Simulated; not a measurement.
**(10−10) slab of wurtzite GaP, 24.3 Å thick as cut, bare faces**

PAW, plane waves, no spin–orbit coupling unless named; atoms relaxed with PBEsol, the curve by HSE06. The curve holds the local part of the PAW potentials, so its shape inside matter depends on the files.

```xyz
32
Lattice="0.0000 0.0000 6.3158 3.8335 0.0000 0.0000 0.0000 37.3458 0.0000" Properties=species:S:1:pos:R:3 pbc="T T T"
Ga    3.8326    7.5129    6.2198
Ga    1.9163   10.9073    6.2854
Ga    3.8325   14.2386    6.2983
Ga    1.9166   17.5595    6.3010
Ga    3.8332   20.8771    6.3027
Ga    1.9169   24.1903    6.3062
Ga    3.8333   27.4870    0.0010
Ga    1.9159   30.3465    0.3336
Ga    1.9158    6.9860    3.4893
Ga    3.8328    9.8458    3.1570
Ga    1.9159   13.1424    3.1470
Ga    3.8333   16.4554    3.1442
Ga    1.9165   19.7731    3.1433
Ga    0.0003   23.0940    3.1413
Ga    1.9168   26.4253    3.1291
Ga    3.8331   29.8197    3.0641
P     3.8326    7.5965    2.3189
P     1.9161   10.9309    2.3383
P     3.8327   14.2430    2.3453
P     1.9166   17.5601    2.3470
P     3.8333   20.8794    2.3481
P     1.9170   24.2023    2.3501
P     0.0001   27.5448    2.3623
P     1.9164   31.0536    2.4686
P     1.9159    6.2791    5.6244
P     3.8330    9.7878    5.5183
P     1.9157   13.1305    5.5067
P     3.8333   16.4534    5.5055
P     1.9165   19.7726    5.5051
P     0.0002   23.0897    5.5042
P     1.9166   26.4019    5.4979
P     3.8328   29.7363    5.4788
```

Planar mean of the electrostatic potential energy along the normal, from the vacuum level:

```tsv
z (Å)	v (eV)
0.00	0.00
0.30	0.00
0.60	0.00
1.05	0.00
1.34	0.00
1.64	0.00
1.94	0.00
2.39	0.00
2.69	0.00
2.99	0.00
3.29	0.00
3.73	-0.02
4.03	-0.04
4.33	-0.09
4.63	-0.22
5.08	-0.76
5.38	-1.71
5.68	-3.85
5.98	-6.88
6.42	-10.29
6.72	-11.11
7.02	-12.15
7.32	-13.59
7.77	-12.14
8.07	-8.61
8.37	-4.91
8.66	-3.41
9.11	-5.66
9.41	-9.11
9.71	-11.39
10.01	-12.12
10.46	-12.35
10.76	-12.16
11.05	-11.24
11.35	-8.74
11.80	-4.09
12.10	-3.47
12.40	-5.27
12.70	-8.65
13.00	-11.18
13.44	-12.31
13.74	-12.44
14.04	-12.20
14.34	-11.39
14.79	-7.39
15.09	-4.33
15.39	-3.45
15.69	-4.97
16.13	-9.83
16.43	-11.71
16.73	-12.29
17.03	-12.46
17.48	-12.00
17.78	-10.68
18.08	-7.76
18.37	-4.58
18.82	-3.75
19.12	-6.18
19.42	-9.52
19.72	-11.59
20.17	-12.40
20.47	-12.41
20.76	-12.06
21.06	-10.90
21.51	-6.39
21.81	-3.83
22.11	-3.62
22.41	-5.82
22.86	-10.55
23.15	-11.96
23.45	-12.37
23.75	-12.41
24.20	-11.77
24.50	-10.01
24.80	-6.77
25.10	-3.98
25.40	-3.51
25.84	-7.16
26.14	-10.31
26.44	-11.89
26.74	-12.31
27.19	-12.24
27.49	-11.86
27.79	-10.37
28.08	-7.25
28.53	-3.51
28.83	-3.90
29.13	-6.79
29.43	-10.68
29.88	-13.74
30.18	-12.89
30.47	-11.47
30.77	-10.74
31.22	-8.16
31.52	-5.23
31.82	-2.49
32.12	-1.10
32.57	-0.32
32.86	-0.14
33.16	-0.06
33.46	-0.03
33.91	-0.01
34.21	0.00
34.51	0.00
34.81	0.00
35.25	0.00
35.55	0.00
35.85	0.00
36.15	0.00
36.60	0.00
36.90	0.00
37.20	0.00
```

Q: How far below the vacuum level do the top filled and the lowest empty level lie, by each functional?

A: PBEsol: 5.18 and 3.87 eV (gap 1.31 eV, a 4×6×1 mesh); HSE06: 5.64 and 3.60 eV (gap 2.04 eV, a 3×4×1 mesh). Either level can be a surface state and not a band edge of the crystal.

Wall times with 32 atoms in the input: PBEsol relaxation, 19 s; HSE06 single point, 56 s. They ran on one NVIDIA GB300 GPU, with 8 threads of Arm Neoverse V2. Launch command: `dft run in.yaml --threads 8 --pin off --max-ram 118750MiB --runs-dir r --events-out ev --progress --plain --backend cuda --devices 0,`. The times give a sense of scale, and aren't a controlled comparison. The hosts were shared with other jobs. The program was a development build.
